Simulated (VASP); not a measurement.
Set up this calculation in VASP 6.6.1, as the native input.

```yaml
Task: Wannier functions by SCDM
Functional: PBE
Potentials_or_basis: VASP PAW PBE potentials, release 64 (Hg, S)
Cutoff: 520 eV
k_mesh: 4 × 4 × 3
Occupations: gaussian, width 0.02 eV
Spin: no spin polarisation
Further_INCAR_settings: ALGO = Normal; EDIFF = 1e-06; ISYM = -1
```

The system is HgS.

```
Hg S
1.0
     3.64617    0.00000    0.00000
    -1.82308    3.15767    0.00000
     0.00000    0.00000    5.86498
Hg S
1 1
Cartesian
  0.0000 2.1051 0.0000
  1.8231 1.0526 2.9325
```

The cell was built by a generator and needn't be a form met in nature.

One way to write it, as run:

POSCAR

```
HgS
1.0
    3.6461656500      0.0000000000      0.0000000000
   -1.8230828300      3.1576720800      0.0000000000
    0.0000000000      0.0000000000      5.8649832200
Hg S
1 1
Direct
    0.3333333300      0.6666666700      0.0000000000
    0.6666666700      0.3333333300      0.5000000000
```

INCAR.step1

```
PREC = Accurate
ENCUT = 520
EDIFF = 1E-6
ISMEAR = 0
SIGMA = 0.02
LREAL = False
LASPH = True
NELM = 60
ALGO = Normal
ISIF = 2
LWAVE = True
LCHARG = True
GGA = PE
```

INCAR.step2

```
PREC = Accurate
ENCUT = 520
EDIFF = 1E-6
ISMEAR = 0
SIGMA = 0.02
LREAL = False
LASPH = True
NELM = 60
ALGO = Normal
ISIF = 2
LWAVE = False
LCHARG = False
GGA = PE
ISTART = 1
ICHARG = 11
ISYM = -1
NUM_WANN = 9
LSCDM = True
```

KPOINTS

```
regular mesh
0
Gamma
  4 4 3
```

KPOINTS_OPT

```
path GMKGALHA,LM,KH
12
line-mode
reciprocal
 0.0000000000  0.0000000000  0.0000000000  G
 0.5000000000  0.0000000000  0.0000000000  M

 0.5000000000  0.0000000000  0.0000000000  M
 0.3333333333  0.3333333333  0.0000000000  K

 0.3333333333  0.3333333333  0.0000000000  K
 0.0000000000  0.0000000000  0.0000000000  G

 0.0000000000  0.0000000000  0.0000000000  G
 0.0000000000  0.0000000000  0.5000000000  A

 0.0000000000  0.0000000000  0.5000000000  A
 0.5000000000  0.0000000000  0.5000000000  L

 0.5000000000  0.0000000000  0.5000000000  L
 0.3333333333  0.3333333333  0.5000000000  H

 0.3333333333  0.3333333333  0.5000000000  H
 0.0000000000  0.0000000000  0.5000000000  A

 0.5000000000  0.0000000000  0.5000000000  L
 0.5000000000  0.0000000000  0.0000000000  M

 0.3333333333  0.3333333333  0.0000000000  K
 0.3333333333  0.3333333333  0.5000000000  H
```

KPOINTS_WAN

```
path GMKGALHA,LM,KH
12
line-mode
reciprocal
 0.0000000000  0.0000000000  0.0000000000  G
 0.5000000000  0.0000000000  0.0000000000  M

 0.5000000000  0.0000000000  0.0000000000  M
 0.3333333333  0.3333333333  0.0000000000  K

 0.3333333333  0.3333333333  0.0000000000  K
 0.0000000000  0.0000000000  0.0000000000  G

 0.0000000000  0.0000000000  0.0000000000  G
 0.0000000000  0.0000000000  0.5000000000  A

 0.0000000000  0.0000000000  0.5000000000  A
 0.5000000000  0.0000000000  0.5000000000  L

 0.5000000000  0.0000000000  0.5000000000  L
 0.3333333333  0.3333333333  0.5000000000  H

 0.3333333333  0.3333333333  0.5000000000  H
 0.0000000000  0.0000000000  0.5000000000  A

 0.5000000000  0.0000000000  0.5000000000  L
 0.5000000000  0.0000000000  0.0000000000  M

 0.3333333333  0.3333333333  0.0000000000  K
 0.3333333333  0.3333333333  0.5000000000  H
```

Potentials or basis: VASP PAW PBE potentials, release 64 (Hg, S).

The run is started by

```bash
$ cat potpaw_PBE.64/Hg/POTCAR potpaw_PBE.64/S/POTCAR > POTCAR
$ cp INCAR.step1 INCAR
$ mpirun -np 1 vasp_std > vasp.out
$ cp INCAR.step2 INCAR
$ mpirun -np 1 vasp_std > vasp.out
```

It gave:

* Band gap along the path: none (metal or under the smearing width)

Caveat: the k mesh is coarse (spacing up to 0.50 Å⁻¹), so the values aren't converged; spin-orbit coupling is left out, which moves the levels of the heavy elements.

Run time: 34 s on 1 thread of Intel(R) Xeon(R) 6975P-C (Granite Rapids) (shared host), peak memory 0.21 GiB.
